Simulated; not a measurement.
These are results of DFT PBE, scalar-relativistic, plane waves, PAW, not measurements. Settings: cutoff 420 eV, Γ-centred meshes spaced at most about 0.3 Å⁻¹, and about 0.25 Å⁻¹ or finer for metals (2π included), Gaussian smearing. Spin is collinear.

Each guess is relaxed in cell and atoms at zero pressure, on a coarse mesh first where it starts far from rest and then on a converged one. The steps can't lower the symmetry of the start, but it can rise. Energies are static (0 K, no zero-point motion).

Two unrelaxed guesses for Rb₄NCl:

A.

```
CELL_PARAMETERS angstrom
6.76877 0.00000 0.00000
0.00000 6.76877 0.00000
0.00000 0.00000 6.76877
ATOMIC_POSITIONS crystal
Rb 0.25000 0.25000 0.25000
Rb 0.75000 0.75000 0.25000
Rb 0.75000 0.25000 0.75000
Rb 0.25000 0.75000 0.75000
N 0.50000 0.50000 0.50000
Cl 0.00000 0.00000 0.00000
```

B.

```
CELL_PARAMETERS angstrom
0.00000 4.57157 4.57157
4.57157 0.00000 4.57157
4.57157 4.57157 0.00000
ATOMIC_POSITIONS crystal
Rb 0.87694 0.37435 0.37435
Rb 0.37435 0.37435 0.37435
Rb 0.37435 0.37435 0.87694
Rb 0.37435 0.87694 0.37435
N 0.75000 0.75000 0.75000
Cl 0.00000 0.00000 0.00000
```

Question: Where do they end, and which end is lower?

Answer: A ends lower, by 0.69 eV/atom. A: P-43m at 51.7 Å³/atom → P-43m at 56.0 Å³/atom; B: F-43m at 31.8 Å³/atom → F-43m at 65.3 Å³/atom. The shortest distance is 2.74 Å (Rb–N) in the end of A and 4.09 Å (Rb–Rb) in the end of B. End of A. Conventional cell: a = 6.952 Å. Rb has 1 N at 2.74 Å, 1 Cl at 3.28 Å and 3 Rb at 4.48 Å; Cl has 4 Rb at 3.28 Å; around N lie 4 Rb at 2.74 Å. End of B. Conventional cell: a = 11.616 Å. Rb has 6 Rb at 4.09–4.12 Å, 3 Cl at 4.81 Å and 3 N at 4.82 Å; Cl is surrounded by 12 Rb at 4.81 Å and 4 N at 5.03 Å (long contacts); N is surrounded by 12 Rb at 4.82 Å and 4 Cl at 5.03 Å (long contacts).

Ends held by symmetry can be saddle points. Another magnetic order may lie lower.
